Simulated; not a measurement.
**Electric field gradients in LiNbO2 under strain**

The cell is a refined structure from the COD, relaxed with PBE at fixed cell and then changed (z stretched by 2 %, ions relaxed).

```cif
data_structure
_symmetry_space_group_name_H-M 'P 1'
_symmetry_Int_Tables_number 1
_cell_length_a 2.9210
_cell_length_b 2.9210
_cell_length_c 10.6682
_cell_angle_alpha 90.000
_cell_angle_beta 90.000
_cell_angle_gamma 120.000
_cell_volume 78.83
loop_
_atom_site_label
_atom_site_type_symbol
_atom_site_fract_x
_atom_site_fract_y
_atom_site_fract_z
_atom_site_occupancy
Li1 Li 0.00000 0.00000 0.00000 1
Li2 Li 0.00000 0.00000 0.50000 1
Nb3 Nb 0.33333 0.66667 0.75000 1
Nb4 Nb 0.66667 0.33333 0.25000 1
O5 O 0.33333 0.66667 0.12497 1
O6 O 0.66667 0.33333 0.62497 1
O7 O 0.33333 0.66667 0.37503 1
O8 O 0.66667 0.33333 0.87503 1
```

Atom numbers follow the list; atoms alike are taken as one site, whose name carries the number of the first.

The numbers come from a DFT calculation (PBE, plane waves and PAW, scalar-relativistic, collinear spin, 420 eV cutoff, Γ-centred 12×12×3 k-points, Fermi–Dirac smearing 0.02 eV). Start moments as typed (μB): 2 on each Nb, none on the rest.

V_zz is the principal component of the electric field gradient with the largest magnitude, η = (V_xx − V_yy)/V_zz and C_Q = eQV_zz/h.

⁶Li: I = 1, Q = -0.8080 mb; Nb-93: I = 9/2, Q = -320.0 mb; O-17: I = 5/2, Q = -25.58 mb. Nuclear quadrupole moments: year-2017 set (Pyykkö).

```tsv
site	atoms (order as listed)	first shell	V_zz (10²¹ V/m²)	η	C_Q (MHz)
Li	1, 2	6 O at 2.15 Å	<0.005	–	≈0
Nb	3, 4	6 O at 2.15 Å	4.15	0.00	-32.1
O	5, 6, 7, 8	3 Li at 2.15 Å, 3 Nb at 2.15 Å	-1.50	0.00	0.930
```

An axis of threefold or higher order runs through Nb and O, so V_zz lies along it and η is zero.

Without spin–orbit coupling (the program notes it for Nb) the gradients can shift by some per cent, and by up to a factor of two, as the program warns. The start moments die out, and the run ends without spin.

Time and hardware: the run behind this (8 atoms in its input) took 22 s on one thread of Intel Xeon Platinum 8488C (Sapphire Rapids), with a peak memory of 0.59 GiB. Launch command: `dft run input.yaml --threads 1 --pin off --max-ram 3072MiB --backend cpu --events-out ev --progress --plain --runs-dir out`. The host was shared with other jobs. The program was a development build.
